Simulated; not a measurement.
# BaSrO2: a single-point run

Wanted: a converged single-point run for BaSrO2, and a check of what comes out. The structure is shown as the input types it. The cell is built on a prototype (ordering on rocksalt) and needn't be the phase found in nature.

Computed with an electronic-structure code (density functional or hybrid calculation with the settings of its input, plane waves (as first typed), unless a step's input says otherwise).

### Step 1. The system as given

The structure is trigonal, space group R-3m (No. 166). The conventional cell has a = 3.776 Å, b = 3.776 Å, c = 18.620 Å, α = 90.00°, β = 90.00°, γ = 120.00°. Around Sr (site symmetry -3m) lie 6 O at 2.62 Å. Ba (site symmetry -3m) is surrounded by 6 O at 2.73 Å. O (site symmetry 3m) has 3 Sr at 2.62 Å and 3 Ba at 2.73 Å as nearest neighbours.

Coordinates:

```cif
data_structure
_symmetry_space_group_name_H-M 'P 1'
_symmetry_Int_Tables_number 1
_cell_length_a 6.5784
_cell_length_b 6.5784
_cell_length_c 6.5784
_cell_angle_alpha 33.356
_cell_angle_beta 33.356
_cell_angle_gamma 33.356
_cell_volume 76.63
loop_
_atom_site_label
_atom_site_type_symbol
_atom_site_fract_x
_atom_site_fract_y
_atom_site_fract_z
_atom_site_occupancy
Sr1 Sr 0.00000 0.00000 0.00000 1
Ba1 Ba 0.50000 0.50000 0.50000 1
O1 O 0.25518 0.25518 0.25518 1
O2 O 0.74482 0.74482 0.74482 1
```

### Step 2. The calculation

Contents of input.yaml:

```yaml
crystal:
  lattice:
    - [1.8879223864, 1.089992498, 6.2066652774]
    - [-1.8879223864, 1.089992498, 6.2066652774]
    - [0.0, -2.179984996, 6.2066652774]
  atoms:
    - { symbol: Sr, position: [1.0, 0.0, 0.0] }
    - { symbol: Ba, position: [0.5, 0.5, 0.5] }
    - { symbol: O, position: [0.2551846626, 0.2551846626, 0.2551846626] }
    - { symbol: O, position: [0.7448153374, 0.7448153374, 0.7448153374] }
kpoints:
  mp_grid: { grid: [6, 6, 6] }
hamiltonian:
  xc: pbe
scf:
  occupations: { method: fixed }
  n_extra_bands: 5
  mixing: { beta: 0.005 }
  max_iter: 62
output:
  forces: true
  stress: true
  eigenvalues: true
```

On the command line:

```
$ dft run input.yaml --threads 4 --pin off --max-ram 3686MiB --backend cpu --events-out ev --progress --plain --runs-dir out
```

What happens when this is run?

The run converged and reported no error. Convergence says nothing about whether the input makes sense.

In the input, scf.mixing.beta is 0.005. What could go wrong: mixing too weak. Here it converged all the same; such a setting changes the road, not the converged state.

To check: delete scf.mixing.beta (the default then holds).

Run times: of two timed runs behind this (inputs of 4 atoms), the shorter took 1.7 s of wall time and the longer 2.1 s, on 4 threads of Arm Neoverse N1. Among them: PBE single point, 1.7 s. The hosts were shared, so the times are rough. The program was a development build.
